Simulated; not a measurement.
## BeSe (zincblende) under strain

BeSe in the zincblende structure, relaxed with r2SCAN. The symmetry is F-43m (No. 216, cubic); a = 5.162 Å in the conventional setting, 17.19 Å³ an atom. Around Be lie 4 Se at 2.24 Å; around Se lie 4 Be at 2.24 Å.

The axes x, y and z are those of this cell:
```
Be Se
1.0
     0.00000    2.58104    2.58104
     2.58104    0.00000    2.58104
     2.58104    2.58104    0.00000
Be Se
1 1
Direct
  0.00000 0.00000 0.00000
  0.25000 0.25000 0.25000
```

Unstrained: PBE gives an indirect gap of 2.656 eV, from Γ to X; the least direct gap is 4.289 eV at Γ. The r2SCAN gap is indirect, 3.125 eV (Γ to X), below the direct gap of 5.036 eV at Γ. With HSE06 the valence top lies at Γ and the conduction bottom at X, 3.489 eV higher; the smallest vertical gap, at Γ, is 5.375 eV. Meshes: PBE 8×8×8, r2SCAN 8×8×8, HSE06 6×6×6. Strains are changes of length per length. After each strain the atoms were relaxed again with r2SCAN within the symmetry that the strain leaves, so tilts or polar shifts that break it weren't tested; points keep the names that they have in the unstrained zone. (Simulation; spin polarisation is off.)

Changes of the least gap in eV (an overlap counts as a negative gap):

| strain | volume change (%) | space group | PBE | r2SCAN | HSE06 | energy rise, r2SCAN (meV/atom) |
| --- | --- | --- | --- | --- | --- | --- |
| isotropic +4.04 % on every length | +12.6 | F-43m | +0.219 | +0.214 | +0.227 | 56.1 |
| biaxial -0.49 % in x and y, z held | -1.0 | I-4m2 | -0.042 | -0.042 | -0.042 | 0.5 |
| epitaxial -2.66 % in the plane normal to [111], free normal strain +1.03 % | -4.3 | R3m | -0.229 | -0.236 | -0.237 | 15.7 |

Isotropic +4.04 % on every length. HSE06: the gap goes from 3.489 to 3.716 eV (+0.227 eV). Stress change with r2SCAN, compression positive: xx -7.53, yy -7.53, zz -7.53 GPa. For HSE06, dE_g/d ln V = 1.9 eV over this step.

Biaxial -0.49 % in x and y, z held. HSE06: the gap goes from 3.489 to 3.447 eV (-0.042 eV); with r2SCAN the top three valence levels at Γ, degenerate before, become 2+1 from the top over 28 meV. Stress change with r2SCAN, compression positive: xx +0.94, yy +0.94, zz +0.52 GPa.

Epitaxial -2.66 % in the plane normal to [111], free normal strain +1.03 %. HSE06: the gap goes from 3.489 to 3.252 eV (-0.237 eV); with r2SCAN the top three valence levels at Γ, degenerate before, become 2+1 from the top over 342 meV. Stress change with r2SCAN, compression positive: xx +3.84, yy +3.84, zz +3.84, xy -1.93, xz -1.93, yz -1.93 GPa.

Spin-orbit coupling is left out.

The meshes of the hybrids are coarse, so their gaps aren't converged to the digits shown.

The splittings at Γ are without spin-orbit coupling, which regroups them where it is of like size or larger.

Wall times with 2 atoms in the input: PBE single point (4 runs), 0.86 to 1.9 s each; r2SCAN single point (4 runs), 1.6 to 4.3 s each; HSE06 single point (4 runs), 21 to 67 s each. They ran on 2 to 4 threads of Arm Neoverse N1 (where recorded). Launch command of the longest: `dft run input.yaml --threads 2 --pin off --max-ram 2211MiB --backend cpu --events-out ev --progress --plain --runs-dir out`. The times give a sense of scale, and aren't a controlled comparison. Some hosts were shared, and the program was a development build.
